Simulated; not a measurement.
Ribbons are cut from the relaxed BP monolayer (P-6m2, bond 1.85 Å, gap on the mesh 0.86 eV); N counts dimer lines (armchair) or zigzag chains, and the edge energy is per length, the mean of both edges over the sheet. Caps count from half an H2 molecule.

The calculation used DFT PBEsol, scalar-relativistic, plane waves, PAW.

Cutoff 420 eV, Gaussian smearing of 0.05 eV, energies at zero smearing, symmetry of each start kept, no spin polarisation.

| start | atoms | k mesh | edge energy (eV/Å) | period (Å) | gap on the mesh (eV) |
| --- | --- | --- | --- | --- | --- |
| armchair, N = 9 with H caps | 22 | 1×1×6 | 0.076 | 5.554 | 1.02 |
| armchair, N = 6 with H caps | 16 | 1×1×6 | 0.075 | 5.562 | 1.13 |
| armchair, N = 5 with H caps | 14 | 1×1×6 | 0.076 | 5.566 | 1.03 |

Cost: 3 runs of about 5.3 core-minutes in all, on Arm Neoverse V2 (shared hosts).